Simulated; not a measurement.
**Energy ranking of In₂Te₂O structures**

These are results of an electronic-structure code, DFT PBE, scalar-relativistic, plane waves, PAW, not measurements. Settings: cutoff 420 eV, Γ-centred meshes spaced at most about 0.3 Å⁻¹, and about 0.25 Å⁻¹ or finer for metals (2π included), Gaussian smearing. No spin polarisation.

Formation energies are uncorrected and refer to the elements' standard structures at the same level (O₂ as a molecule).

All energies are static (0 K, no zero-point motion). Only the structures computed here compete, so a lower one can exist. Weakly bound directions are ill-defined at this level, which has no dispersion term (P-3m1 at 35.8 Å³/atom, P4/nmm, R3m), and this can change margins and order among such cells. Spin–orbit coupling, which can matter for Te, is left out. Kohn–Sham gaps at this level usually fall short of measured ones. The missing spin–orbit coupling can work the other way here. The zero gap of I4/mmm at 29.9 Å³/atom, P-3m1 at 25.4 Å³/atom may come from the functional, which often closes small gaps. The reference form of Te is held partly by dispersion forces, which this level lacks.

Invented guesses were relaxed alike, and ends that match in structure were merged. ΔE counts from the first row. Coordination counts O or Te atoms around In (for each partner element, those within 1.25 times its shortest distance or 1.15 times the sum of covalent radii, where it is the nearest in units of that sum or under 1.3; a plus sign parts groups by distance over the sum of covalent radii; a slash parts the counts of unlike sites). The ends were matched against large subsets of the Crystallography Open Database and the Materials Project, so a missing match doesn't prove that a structure is unreported.

| # | reached from | type and space group | atoms | Å³/atom | coordination | ΔE (meV/atom) | gap on mesh (eV) | in databases |
| --- | --- | --- | --- | --- | --- | --- | --- | --- |
| 1 | random cell | P-3m1 (No. 164) | 5 | 35.8 | In 4 | 0 | 1.09 | no match |
| 2 | a cell proposed by chemical analogy | Imm2 (No. 44) | 5 | 33.8 | In 4 | 13 | 1.14 | no match |
| 3 | a cell proposed by chemical analogy | Cmc2_1 (No. 36) | 10 | 33.6 | In 4 | 15 | 1.20 | no match |
| 4 | a cell proposed by chemical analogy | P4/nmm (No. 129) | 10 | 26.6 | In 5/8+1 | 64 | 0.00 | no match |
| 5 | a cell proposed by chemical analogy | R3m (No. 160) | 5 | 30.2 | In 4/3+3 | 97 | 0.31 | no match |
| 6 | Rb2NiO2 type (I4/mmm) | I4/mmm (No. 139) | 5 | 29.9 | In 5 | 421 | 0.00 | no match |
| 7 | YbMn2Sb2 type (P-3m1) | P-3m1 (No. 164) | 5 | 25.4 | In 3+1 | 665 | 0.00 | no match |
| 8 | Bi2Te2S type (R-3m) | R-3m (No. 166) | 5 | 24.2 | In 3 | 691 | 0.00 | no match |
| 9 | random cell | P6/mmm (No. 191) | 5 | 27.7 | In 2 | 830 | 0.00 | no match |
| 10 | EuZn2Si2 type (I4/mmm) | I4/mmm (No. 139) | 5 | 32.2 | In 4 | 964 | 0.00 | no match |

The lowest: Space group P-3m1 (No. 164), trigonal, a = 4.436 Å, c = 10.497 Å. Around In lie 1 O at 1.97 Å and 3 Te at 2.87 Å; Te has 3 In at 2.87 Å; O is surrounded by 2 In at 1.97 Å. Its energy over the elements is −0.569 eV/atom. Whether it is stable depends on the other phases of the system, which aren't compared here. An observed structure of this formula, if there is one, may be missing.

```
CELL_PARAMETERS angstrom
4.43645 0.00000 0.00000
-2.21822 3.84208 0.00000
0.00000 0.00000 10.49734
ATOMIC_POSITIONS crystal
In 0.00000 0.00000 0.81232
In 0.00000 0.00000 0.18768
Te 0.33333 0.66667 0.31113
Te 0.66667 0.33333 0.68887
O 0.00000 0.00000 0.00000
```

The second: Space group Imm2 (No. 44), orthorhombic, a = 4.478 Å, b = 12.395 Å, c = 6.081 Å. Around In lie 1 O at 2.02 Å and 3 Te at 2.83–2.89 Å; Te is surrounded by 3 In at 2.83–2.89 Å; around O lie 2 In at 2.02 Å. Counting O or Te atoms around In, the first and the second both have In 4. Cells relaxed within their symmetry can be saddle points. Some types were kept out of the candidates beforehand, so the set may lack a known form.
